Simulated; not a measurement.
Theory: DFT PBE, scalar-relativistic, plane waves, PAW. Several structures of Ga2SnSe4 were relaxed, and the powder pattern of one of them was computed from 10° to 70° in 2θ (λ = 1.5406 Å; lines under 1 % are left out).

Cu Kα1 powder pattern (kinematic, no thermal factors).
2θ (°) (relative intensity): 12.94 (8), 17.17 (12), 25.22 (19), 26.08 (100), 34.71 (5), 36.56 (4), 36.62 (15), 39.50 (1), 41.25 (3), 41.78 (50), 45.96 (18), 46.03 (20), 48.01 (1), 49.43 (5), 49.48 (5), 51.77 (4), 53.56 (5), 53.66 (24), 58.83 (3), 58.91 (2), 60.12 (3), 62.23 (1), 63.50 (6), 67.07 (9), 67.13 (5), 69.80 (3), 69.84 (2), 69.87 (2)

Task: Which structure gives it?
A.

Space group P2/m (No. 10). a = 6.603 Å, b = 3.877 Å, c = 7.084 Å, α = 90.00°, β = 106.51°, γ = 90.00°
```tsv
atom	site	symmetry	x	y	z
Ga	1a	2/m	0.0000	0.0000	0.0000
Ga	1e	2/m	0.5000	0.5000	0.0000
Sn	1g	2/m	0.5000	0.0000	0.5000
Se	2n	m	0.7590	0.5000	0.7770
Se	2m	m	0.2650	0.0000	0.7905
```

B.

Space group I-42m (No. 121). a = 5.573 Å, b = 5.573 Å, c = 13.677 Å, α = 90.00°, β = 90.00°, γ = 90.00°
```tsv
atom	site	symmetry	x	y	z
Ga	4d	-4..	0.5000	0.0000	0.2500
Sn	2a	-42m	0.0000	0.0000	0.0000
Se	8i	..m	0.2779	0.7221	0.1422
```

C.

Space group I422 (No. 97). a = 7.662 Å, b = 7.662 Å, c = 6.293 Å, α = 90.00°, β = 90.00°, γ = 90.00°
| atom | site | symmetry | x | y | z |
| --- | --- | --- | --- | --- | --- |
| Ga | 4c | 222. | 0.5000 | 0.0000 | 0.0000 |
| Sn | 2a | 422 | 0.0000 | 0.0000 | 0.0000 |
| Se | 8j | ..2 | 0.6735 | 0.8265 | 0.2500 |

Result: B. Its strongest line, at 2θ = 26.08°, has d = λ/(2 sin θ) = 3.414 Å and is the (1 1 2) reflection of the conventional I-42m cell with a = 5.573 Å, c = 13.677 Å. The others have their strongest lines at 31.8° (A); 29.7° (C).

The cells needn't be stable.
